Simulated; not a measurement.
# ErB4: rattling a relaxed structure

It was reached by relaxing an invented guess, and it needn't be the stable form of this composition.

The calculation used DFT PBE, scalar-relativistic, plane waves, PAW, and for the lanthanide a 4f-in-core norm-conserving potential. Cutoff 770 eV; k points 8×8×10 on the computed 5-atom cell (Γ-centred); Gaussian smearing, width 0.10 eV; no spin polarisation.

The cell below (5 atoms, space group P4/mmm (No. 123)) is relaxed within its symmetry.

```xyz
5
Lattice="4.0634 0.0000 0.0000 0.0000 4.0634 0.0000 0.0000 0.0000 3.3627" Properties=species:S:1:pos:R:3 pbc="T T T"
Er    2.0317    2.0317    0.0000
B     2.8569    0.0000    1.6813
B     1.2065    0.0000    1.6813
B     0.0000    2.8569    1.6813
B     0.0000    1.2065    1.6813
```

For the test a repeat of it with 10 atoms (edges 3.36, 4.06, 8.13 Å) was strained at random (σ = 1.5 % a component), the atoms were moved at random (σ = 0.05 Å), and all was relaxed again on a coarse 6×6×4 mesh (in the run’s order of axes) with 0.20 eV smearing, with no symmetry imposed.

Question: Is the structure stable against such a distortion?

Answer: It doesn't return. The energy falls by 81 meV/atom on that mesh, the volume changes by 0.2 %, and the end has space group Pmmm (No. 47) at a loose tolerance. Relaxed again on a 10×8×8 mesh with 0.10 eV smearing, the new structure lies 78 meV/atom below the first (mesh in the axes of the run's cell; the cell below is made exact in the group named). Space group Pmmm (No. 47), orthorhombic, a = 3.468 Å, b = 3.710 Å, c = 4.332 Å. Er is surrounded by 8 B at 2.66 Å and 8 B at 2.92 Å; B on a site of symmetry mm2 is surrounded by 1 B at 1.58 Å, 2 B at 1.68 Å and 4 Er at 2.66 Å; B on a site of symmetry m2m is surrounded by 2 B at 1.68 Å, 1 B at 1.80 Å, 1 B at 1.91 Å and 4 Er at 2.92 Å.

```cif
data_structure
_symmetry_space_group_name_H-M 'Pmmm'
_symmetry_Int_Tables_number 47
_cell_length_a 3.4677
_cell_length_b 3.7096
_cell_length_c 4.3325
_cell_angle_alpha 90.000
_cell_angle_beta 90.000
_cell_angle_gamma 90.000
_cell_volume 55.73
loop_
_atom_site_label
_atom_site_type_symbol
_atom_site_symmetry_multiplicity
_atom_site_Wyckoff_symbol
_atom_site_fract_x
_atom_site_fract_y
_atom_site_fract_z
_atom_site_occupancy
Er1 Er 1 a 0.00000 0.00000 0.00000 1
B1 B 2 t 0.50000 0.50000 0.81767 1
B2 B 2 p 0.50000 0.75767 0.50000 1
```

The lanthanide is trivalent by construction, without f bands, f moments or other valences.

Wall time of the runs, where recorded: PBE single point (10 atoms), 13 s; PBE cell relaxation (3 runs, 5 to 10 atoms), 20 s to 4.2 min each. They ran on one thread of Intel Xeon 6975P-C (Granite Rapids). Launch command: `dft run input.yaml --threads 1 --pin off --max-ram 2816MiB --backend cpu --events-out ev --progress --plain --runs-dir out`. Each time covers all that its run computed. The hosts were shared, so the times are rough. The program was a development build.
